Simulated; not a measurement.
# YSi₂Ir₂, a known structure type with other elements, at an estimated volume

```yaml
crystal:
  lattice:
    - [0.00000, 4.23251, 0.00000]
    - [4.23251, 0.00000, 0.00000]
    - [2.11626, 2.11626, -4.91777]
  atoms:
    - { symbol: Ir, position: [0.75000, 0.25000, 0.50000] }
    - { symbol: Ir, position: [0.25000, 0.75000, 0.50000] }
    - { symbol: Y, position: [0.00000, 0.00000, 0.00000] }
    - { symbol: Si, position: [0.37500, 0.37500, 0.25000] }
    - { symbol: Si, position: [0.62500, 0.62500, 0.75000] }
```

Level: PBE, no spin polarisation; 420 eV; 9×9×9 Γ-centred mesh; fermi-dirac occupations (width 0.1 eV); the program, fixed geometry.

**Formation energy.** -1.03 eV an atom against the elements' usual phases (free molecules for gases, crystals otherwise, with no correction for O₂ or N₂), so it is bound against them; other compounds may still compete. Relaxing would lower it.
**Electronic structure.** It is a metal, with about 2 states/eV a cell as the mean within 0.25 eV of the Fermi level, mostly Ir d (41 %), Y d (26 %) and Si p (21 %).
**Forces.** The largest is on Si4 (and as large on other atoms): 0.23 eV/Å, components (0.00, 0.00, 0.23). It makes 120° with the line to a nearest neighbour, Ir1 at 2.45 Å.
**Charges.** Bader charges in e: Y +1.75, Si +0.51, Ir -1.39. In the mean Y gives up most and Ir takes most.
**Stress.** The pressure is -8.8 GPa (compression positive), so with the atoms held at these fractions the cell would first shrink. The principal stresses -12.1, -12.1, -2.4 GPa differ, so its shape would change too.

Origin: a known structure type with other elements, at an estimated volume, so it need not be a known compound.

Time and hardware: the run behind this (5 atoms in its input) took 62 s (wall time) on one thread (processor not recorded). The program was a development build.
